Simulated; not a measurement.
AlBO3 on the sites of β-Ga2O3 (relaxed group C2/m) at its r2SCAN geometry, run at 2 levels of theory. No spin polarisation and no zero-point or thermal motion; the cell was built from a prototype and may be hypothetical.

The HSE06 input:
```yaml
crystal:
  lattice:
    - [5.6931544783, -1.3291521086, 0.1749067434]
    - [5.6931544783, 1.3291521086, 0.1749067434]
    - [-1.1228924194, 0.0, 4.9259301196]
  atoms:
    - { symbol: Al, position: [0.3510068915, 0.3510068915, 0.6916972262] }
    - { symbol: Al, position: [0.6489931085, 0.6489931085, 0.3083027738] }
    - { symbol: B, position: [0.9090248064, 0.9090248064, 0.2052915739] }
    - { symbol: B, position: [0.0909751936, 0.0909751936, 0.7947084261] }
    - { symbol: O, position: [0.5197017148, 0.5197017148, 0.7503552697] }
    - { symbol: O, position: [0.4802982852, 0.4802982852, 0.2496447303] }
    - { symbol: O, position: [0.8312272198, 0.8312272198, 0.4167464085] }
    - { symbol: O, position: [0.1687727802, 0.1687727802, 0.5832535915] }
    - { symbol: O, position: [0.1530588177, 0.1530588177, 0.0692487943] }
    - { symbol: O, position: [0.8469411823, 0.8469411823, 0.9307512057] }
kpoints:
  mp_grid: { grid: [6, 6, 4] }
  band_path:
    path:
      - [0.0, 0.0, 0.0]
      - [-0.2641358649, 0.2641358649, 0.0]
      - [-0.7358641351, -0.2641358649, 0.0]
      - [-0.5, -0.5, 0.0]
      - [-0.5, -0.5, 0.5]
      - [-0.7419904062, -0.2580095938, 0.5]
      - [-0.2580095938, 0.2580095938, 0.5]
      - [0.0, 0.0, 0.5]
      - [-0.5, 0.0, 0.5]
      - [-0.104167, 0.104167, 0.0]
    npoints: 1
hamiltonian:
  xc: hse06
scf:
  occupations: { method: fixed }
  n_extra_bands: 6
output:
  forces: true
  stress: true
  eigenvalues: true
```

Main results, then, where recorded, the levels near the gap in eV from the Fermi energy (columns number the bands from 0), one row a point of the path (Γ, C, C₂, Y₂, M₂, D, D₂, A, L₂, Γ–C (0.39)):
```
Crystal: 10 atoms, lattice volume = 75.072 Å³
Symmetry: 4 space group operations
Space group: C2/m (ITA 12)
```
```
Basis set: ecut = 420 eV, 1483 PW (Γ), FFT grids on a1−a2, a2, a3
Bands: 30, of which v1, the nominal top of the filled ones, is band 24 counted from 1 (23 counted from 0)
k-points: 47 of 144
Exchange kernel: α = 0.2500, screened, ω = 0.2079 Å⁻¹, Wigner–Seitz truncation, v(0) = 1042.2798 eV·Å³, q-mesh 6×6×4
hybrid outer 1: dexx = +1.672e-2 eV, tail = 2.61e-5 eV
hybrid outer 2: dexx = +3.017e-7 eV, tail = 9.91e-9 eV, Δε = 1.88e-3 eV, ΔF = 5.54e-3 eV/Å
Free energy (F): -4803.379460 eV
Fermi energy:    7.182257 eV
--- Forces (eV/Å), atoms counted from 1 ---
  atom   1  Al      0.01601      0.00000      0.01858
  atom   2  Al    -0.01601      0.00000    -0.01858
  atom   3  B       0.03216      0.00000      0.02809
  atom   4  B     -0.03216      0.00000    -0.02809
  atom   5  O       0.17485      0.00000      0.04008
  atom   6  O     -0.17485      0.00000    -0.04008
  atom   7  O       0.08181      0.00000    -0.05960
  atom   8  O     -0.08181      0.00000      0.05960
  atom   9  O     -0.06793      0.00000    -0.06202
  atom  10  O       0.06793      0.00000      0.06202
--- Stress (GPa, compression-positive) ---
       -1.123583       0.000000       0.252005
        0.000000      -2.091966       0.000000
        0.252013       0.000000      -1.884365
  P = ⅓ Tr σ = -1.7000 GPa (-17.000 kbar)
```
```tsv
band_19	band_20	band_21	band_22	band_23	band_24	band_25	band_26
-1.665	-1.051	-1.048	-0.569	-0.009	8.458	9.193	9.200
-2.239	-2.076	-1.574	-1.367	-0.057	10.003	10.835	11.234
-2.239	-2.076	-1.574	-1.367	-0.057	10.003	10.835	11.234
-1.666	-1.549	-1.463	-0.903	-0.163	8.320	9.484	10.548
-1.536	-1.482	-1.464	-0.999	-0.286	8.828	9.438	10.942
-2.903	-1.934	-1.670	-1.577	-1.059	11.693	11.712	12.043
-2.903	-1.934	-1.670	-1.577	-1.059	11.693	11.712	12.043
-1.871	-1.286	-1.184	-0.992	-0.721	9.001	9.544	10.834
-2.809	-2.085	-1.656	-1.516	-1.049	11.595	11.934	11.992
-2.333	-2.301	-1.014	-0.982	0.000	10.144	10.644	11.044
```

The HSE06 gap is indirect, 8.32 eV (Γ–C (0.39 of the way from Γ) to Y₂), below the direct gap of 8.47 eV at Γ.

Problem. Another run on the same cell gave
```
Basis set: ecut = 420 eV, 1483 PW (Γ), FFT grids on a1−a2, a2, a3
Bands: 30, of which v1, the nominal top of the filled ones, is band 24 counted from 1 (23 counted from 0)
k-points: 47 of 144
hybrid outer 1: dexx = +2.084e-2 eV, tail = 3.40e-5 eV
hybrid outer 2: dexx = +5.817e-7 eV, tail = 1.11e-8 eV, Δε = 2.28e-3 eV, ΔF = 5.16e-3 eV/Å
Free energy (F): -4804.354060 eV
Fermi energy:    6.779287 eV
--- Forces (eV/Å), atoms counted from 1 ---
  atom   1  Al      0.01441      0.00000      0.02434
  atom   2  Al    -0.01441      0.00000    -0.02434
  atom   3  B       0.02770      0.00000      0.02898
  atom   4  B     -0.02770      0.00000    -0.02898
  atom   5  O       0.16790      0.00000      0.03870
  atom   6  O     -0.16790      0.00000    -0.03870
  atom   7  O       0.08216      0.00000    -0.05741
  atom   8  O     -0.08216      0.00000      0.05741
  atom   9  O     -0.06607      0.00000    -0.05538
  atom  10  O       0.06607      0.00000      0.05538
--- Stress (GPa, compression-positive) ---
       -1.158008       0.000000       0.262641
        0.000000      -2.048474       0.000000
        0.262656       0.000000      -1.885350
  P = ⅓ Tr σ = -1.6973 GPa (-16.973 kbar)
```
```tsv
band_19	band_20	band_21	band_22	band_23	band_24	band_25	band_26
-1.666	-1.054	-1.043	-0.563	-0.008	9.230	9.980	9.983
-2.244	-2.077	-1.576	-1.369	-0.058	10.786	11.611	12.021
-2.244	-2.077	-1.576	-1.369	-0.058	10.786	11.611	12.021
-1.666	-1.548	-1.461	-0.906	-0.165	9.101	10.273	11.333
-1.535	-1.481	-1.463	-1.000	-0.288	9.612	10.227	11.728
-2.908	-1.939	-1.675	-1.583	-1.064	12.473	12.495	12.835
-2.908	-1.939	-1.675	-1.583	-1.064	12.473	12.495	12.835
-1.872	-1.282	-1.182	-0.991	-0.727	9.787	10.333	11.619
-2.812	-2.093	-1.662	-1.519	-1.054	12.376	12.720	12.780
-2.337	-2.302	-1.013	-0.985	0.000	10.925	11.437	11.835
```
Which level of theory and mesh gave it?

Solution. It is PBE0, judged by the exchange loop and the size of the gap (a near hybrid could fit too), on 6×6×4; the blocks that differ from the first input, but for the band path:
```yaml
hamiltonian:
  xc: pbe0
```
PBE0 gives an indirect gap of 9.10 eV, from Γ–V₂ (0.33 of the way from Γ) to Y₂; the least direct gap is 9.24 eV at Γ. With the atoms held, the mean pressure is -1.7 GPa (compression positive). (The program warns that its thresholds are loose for a hybrid's stress.)

Totals of different functionals can't be compared.

The meshes of the hybrids are coarse, so their gaps aren't converged to the digits shown.

Wall time of the runs with 10 atoms in the input: PBE band structure, 8.7 s; PBE relaxation, 38 s; r2SCAN relaxation, 61 s; PBE0 single point, 2.4 min; HSE06 single point, 2.5 min. They ran on 4 threads of Arm Neoverse V1. Launch command: `dft run input.yaml --threads 4 --pin off --max-ram 6451MiB --backend cpu --events-out ev --progress --plain --runs-dir out`. The times give a sense of scale, and aren't a controlled comparison. The hosts were shared, and the program was a development build.
